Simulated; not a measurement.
# PbI2: a single-point run

Aim: a sound single-point run of PbI2. The structure is shown as the input types it. The cell is built on a prototype (CdCl2 type) and needn't be the phase found in nature.

Program: an electronic-structure code. Level of theory: density functional or hybrid calculation with the settings of its input, plane waves (as first typed). These are calculated values, not measurements.

3 further runs of the same task are left out: 1 for a known fault of the program, 2 that didn't finish.

### 1 The system as given

It takes space group R-3m (No. 166, trigonal). The conventional cell has a = 4.563 Å, b = 4.563 Å, c = 21.244 Å, α = 90.00°, β = 90.00°, γ = 120.00°. Around Pb (site symmetry -3m) lie 6 I at 3.24 Å. I (site symmetry 3m) is surrounded by 3 Pb at 3.24 Å.

Coordinates:

```cif
data_structure
_symmetry_space_group_name_H-M 'P 1'
_symmetry_Int_Tables_number 1
_cell_length_a 7.5555
_cell_length_b 7.5555
_cell_length_c 7.5555
_cell_angle_alpha 35.154
_cell_angle_beta 35.154
_cell_angle_gamma 35.154
_cell_volume 127.70
loop_
_atom_site_label
_atom_site_type_symbol
_atom_site_fract_x
_atom_site_fract_y
_atom_site_fract_z
_atom_site_occupancy
Pb1 Pb 0.00000 0.00000 0.00000 1
I1 I 0.24491 0.24491 0.24491 1
I2 I 0.75509 0.75509 0.75509 1
```

### 2 Running it

The input, input.yaml:

```yaml
crystal:
  lattice:
    - [2.2816538939, 1.3173134899, 7.0812613094]
    - [-2.2816538939, 1.3173134899, 7.0812613094]
    - [0.0, -2.6346269797, 7.0812613094]
  atoms:
    - { symbol: Pb, position: [0.0, 0.0, 0.0] }
    - { symbol: I, position: [0.2449062256, 0.2449062256, 0.2449062256] }
    - { symbol: I, position: [0.7550937744, 0.7550937744, 0.7550937744] }
kpoints:
  mp_grid: { grid: [4, 4, 4] }
hamiltonian:
  xc: r2scan
scf:
  occupations: { method: fixed }
  n_extra_bands: 4
  max_iter: 89
output:
  forces: true
  stress: true
  eigenvalues: true
basis:
  ecutwfc: 80
```

Started as:

```bash
> dft run input.yaml --threads 4 --pin off --max-ram 3686MiB --backend cpu --events-out ev --progress --plain --runs-dir out
```

**Question.** How will this run end, and is anything wrong with its input?

This run ends as converged, with warnings (band overlap at count, cutoff below recommended, metallic iterate). It gives a pressure of -34 GPa, which is large.

The suspect setting: basis.ecutwfc is 80. The basis cutoff is far too low: the plane waves can't represent the orbitals near the cores. The potentials' recommended cutoff is 500 eV.

Run again and compare: delete basis.ecutwfc (the default then holds).

Time and hardware: of two timed runs behind this (inputs of 3 atoms), the shorter took 0.82 s of wall time and the longer 2.8 s, on 4 threads of Arm Neoverse V1. Among them: r2SCAN single point, 2.8 s. The hosts were shared with other jobs. The program was a development build.
